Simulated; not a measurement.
Input

```yaml
crystal:
  lattice:
    - [-1.7427320097, 1.7427238066, 1.2040465155]
    - [1.7427238066, -1.7427320097, 1.2040465155]
    - [2.8651404984, 2.8651404984, -1.2040615396]
  atoms:
    - { symbol: Cr, position: [0.9999952104, 4.7896e-06, 1.0] }
    - { symbol: Cr, position: [0.7500047896, 0.2499952104, 0.5] }
hamiltonian:
  xc: rpbe
  pseudopotentials:
    kind: paw
    paw:
      Cr: "pseudopotentials/Cr.paw"
basis:
  ecutwfc: 420
  fft_grid_basis: typed
kpoints:
  mp_grid: { grid: [24, 24, 13], shift: [0, 0, 0] }
magnetization:
  spin_polarized: false
scf:
  occupations: { method: fermi_dirac, width: 0.1 }
output:
  write_density: true
  write_potential: true
  elf: true
  volumetric_format: npy
```

and its output:

```
Warning: 4 symmetry operations that the atoms keep within the bar at which the run's group was sought (crystal.symmetry.tolerance 1.0e-5, or twice it) were not taken beside the 4 unitary ones that the detection took (of a slab, those that keep its plane). If the more symmetric cell is meant, write the vectors of crystal.lattice to more decimals, or, with the positions in fractional coordinates, give it by lengths and angles (which lays the cell in the standard orientation, to which the deck's other Cartesian keys then refer), with the lengths that are meant to be equal typed equal, the angles likewise, and each angle that the symmetry fixes typed at its exact value (of a frozen-density pass: in the run whose state it reads). The detection then takes those 4 too, where the atoms keep them as a group. The lattice (crystal.lattice as typed, or as saved on a frozen-density pass laid at its state's geometry) misses each of them by more than the tolerance, the farthest off changing a squared length by the fraction 1.7e-5. The run does not impose them: its cell is that one, or, where this deck is also told that its lattice was moved onto its group, that cell laid onto the operations that were taken. If the cell is strained on purpose, what lies past the tolerance is rightly left out.
Engine: dft, aarch64-unknown-linux-gnu
Pseudopotentials: kind: paw
Pseudopotential: Cr, paw, valence charge 14, recommended cutoff 420 eV (normal) 
Functional definition: RPBE
  parameter kappa = 0.804
  parameter beta = 0.06672455060314922
  exchange = rpbe_x(kappa = kappa, mu = beta*pi^2/3)
  correlation = pbe_c(beta = beta)
Crystal: 2 atoms, lattice volume = 24.048 Å³
Basis set: ecut = 420 eV, 465 PW (Γ)
Bands: 18, of which v1, the nominal top of the filled ones, is band 14 counted from 1 (13 counted from 0)
Symmetry: 4 space group operations
Space group: C2/c (ITA 15), of the structure as read, at distance tolerance 2.9e-5 Å
k-points: 1957 of 7488
Non-local potential: Cr, projectors of the file, l = 0: 3, l = 1: 2, l = 2: 3, l = 3: 1
PAW form: soft (Blöchl's): semilocal exchange-correlation on the pseudo side does not see the compensation charge
PAW frozen core: Cr, regenerated for the run's functional, and the local potential with it (the file was generated under x = pbe(κ = 0.804, μ = 0.2195149727645171), c = pbe(β = 0.06672455060314922))
PAW one-centre angular grid: Cr, 590 points (default); XC on 64 Gauss nodes
Initial density: superposition of atomic densities (neutral atoms: chi_scale 0, normalization atom), corrected by the library's trained network
Initial wavefunctions: pseudopotential atomic-orbital guess
Functional: x = rpbe, c = pbe(β = 0.06672455060314922)
SCF iter   1: F=—  HF=-6764.099939 eV  |F-HF|=—  |Δ(HF+E_count)|=         —  Δρ=6.68e-3  dr2=3.69e-3  ethr=1.77e-3  ⟨swp⟩=4.2  Hψ=275242  notcnv=0
automatic band count: the SCF goes on with 22 bands, as 18 were too few: the levels above may hold too much charge
SCF iter   2: F=—  HF=-6764.100051 eV  |F-HF|=—  |Δ(HF+E_count)|=   1.11e-4  Δρ=3.42e-3  dr2=8.42e-4  ethr=1.32e-5  ⟨swp⟩=1.0  Hψ=58710  notcnv=0
SCF iter   3: F=—  HF=-6764.100317 eV  |F-HF|=—  |Δ(HF+E_count)|=   2.66e-4  Δρ=4.71e-4  dr2=1.64e-5  ethr=3.01e-6  ⟨swp⟩=2.1  Hψ=54500  notcnv=0
SCF iter   4: F=—  HF=-6764.100320 eV  |F-HF|=—  |Δ(HF+E_count)|=   3.07e-6  Δρ=4.11e-5  dr2=2.01e-7  ethr=5.86e-8  ⟨swp⟩=2.6  Hψ=65818  notcnv=0
iter 5 did not close the SCF: its close was put off for the readings that it lacked (scf_convergence_deferred on its scf_iter line)
SCF iter   5: F=-6764.100320 eV  HF=-6764.100320 eV  |F-HF|=2.05e-9  |Δ(HF+E_count)|=   1.33e-7  Δρ=9.74e-6  dr2=7.87e-9  ethr=7.20e-10  ⟨swp⟩=2.1  Hψ=56071  notcnv=0
SCF iter   6: F=-6764.100320 eV  HF=-6764.100320 eV  |F-HF|=8.40e-10  |Δ(HF+E_count)|=   4.46e-9  Δρ=2.80e-6  dr2=8.82e-10  ethr=2.81e-11  ⟨swp⟩=1.0  Hψ=125576  notcnv=0
SCF 1 converged in 6 iterations: F = -6764.100320 eV  dr2 = 8.82e-10
SCF converged after 6 iterations
Free energy (F): -6764.100320 eV
Harris-Foulkes:  -6764.100320 eV  (|F-HF|=8.40e-10)
Internal energy: -6764.040990 eV  (E = F + TS)
E sigma→0 (E₀):  -6764.070655 eV
Entropy (-TS):   -0.059330 eV (-29.665 meV/atom)
Fermi energy:    18.523084 eV
--- Per-component energies (eV) ---
  E_band       = -309.656867
  E_kinetic    = 685.800443
  E_local      = -2435.458988  (includes V_loc(G=0)·N_el)
  E_nonlocal   = 155.330180
  E_hartree    = 1059.679234
  E_xc         = -280.090483
  E_vxc        = -356.802310  (∫ρ·V_xc dr)
  E_paw        = -2398.694880  (= ΣΔE_a)
  E_vpaw       = -477.886317  (= ΣTr[D̂ρ^β])
  E_aug_tail   = 0.000821  (compensation charges beyond the density's cutoff)
  E_ewald      = -3550.505765
  E_core_change = -0.101553  (= ΣΔE_core)
  E_smearing   = -0.059330  (= −TS)
  E_closure    = 0.000000  (closes the sum)
  Σ components = -6764.100320   (vs F -6764.100320, Δ=0.00e0)
--- Band table (eV; the first three rows and the last of 1957) ---
  k-point 0: bands = ["-53.3023", "-53.0940", "-24.9105", "-24.3795", "-24.1382", "-24.0492", "-24.0446", "-23.9697", "10.9282", "14.5217", "16.8649", "17.0557", "17.8104", "18.9594", "19.2544", "19.2603", "19.8228", "20.0341", "20.0705", "21.0988", "28.2725", "34.6010"]
  k-point 1: bands = ["-53.2993", "-53.0971", "-24.8973", "-24.3767", "-24.1443", "-24.0465", "-24.0439", "-23.9839", "10.9923", "14.5182", "16.8647", "17.0450", "17.8360", "18.8871", "19.2638", "19.2993", "19.6442", "19.9986", "20.0883", "21.0791", "28.5470", "34.6934"]
  k-point 2: bands = ["-53.2905", "-53.1061", "-24.8584", "-24.3686", "-24.1605", "-24.0420", "-24.0406", "-24.0255", "11.1821", "14.4966", "16.8691", "17.0170", "17.9126", "18.7141", "19.1141", "19.3626", "19.3736", "19.8920", "20.1398", "21.0256", "29.2951", "34.9605"]
  k-point 1956: bands = ["-53.1478", "-53.1477", "-24.8623", "-24.8623", "-24.1571", "-24.1571", "-24.0966", "-24.0966", "14.4732", "14.4732", "16.1657", "16.1657", "19.0552", "19.0553", "19.8355", "19.8355", "20.6801", "20.6801", "21.0376", "21.0377", "27.5526", "27.5526"]
```

Timing: the run behind this (2 atoms in its input) needed 45 s (wall time) on 2 threads (processor not recorded). The program was a development build.
